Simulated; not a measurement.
Free-standing sheet of SrIBr (a trial structure of the 1T type), cell area 18.490 Å²:

```xyz
3
Lattice="4.6206 0.0000 0.0000 -2.3103 4.0016 0.0000 0.0000 0.0000 32.0000" Properties=species:S:1:pos:R:3 pbc="T T F"
Sr    0.0000    0.0000   16.1220
Br    0.0000    2.6677   17.6462
I     2.3103    1.3339   14.2318
```

These are results of DFT PBE+D3(BJ), scalar-relativistic, plane waves, PAW, not measurements. Settings: cutoff 420 eV, Γ-centred mesh 6×6×1 on the computed 3-atom cell, Gaussian smearing of 0.02 eV; no spin polarisation. No periodic images along c.

In an external field along +c, atoms held, its energy changes by -15.550 meV a cell at +0.2 V/Å and by -3.250 meV at −0.2 V/Å.

Problem. What dipole and polarisability along c does the sheet have?

Solution. ΔE = −pF − αF²/2. The odd part gives p = −[ΔE(+F) − ΔE(−F)]/(2F) = 0.0307 e·Å a cell (0.148 D; the two faces differ). The even part gives α = −[ΔE(+F) + ΔE(−F)]/F² = 0.4700 e·Å²/V.

Problem. What thickness does that polarisability stand for?

Solution. α/(ε0·A) = 0.4700 × 180.95/18.490 = 4.60 Å. For a slab of thickness t and dielectric constant ε this equals t(1 − 1/ε), so it is the thickness over which the sheet would screen the field wholly.

Problem. Predict the energy change at +0.35 V/Å.

Solution. −p·0.35 − α·0.35²/2 = -39.55 meV; the calculation gives -39.56 meV, so the response is still linear.

Spin-orbit coupling is left out, which matters for the bands of heavy elements.

Time and hardware: 4 timed runs behind this (PBE+D3(BJ) single point; inputs of 3 atoms) needed 25 to 77 s of wall time each, on one thread (processor not recorded). The program was a development build.
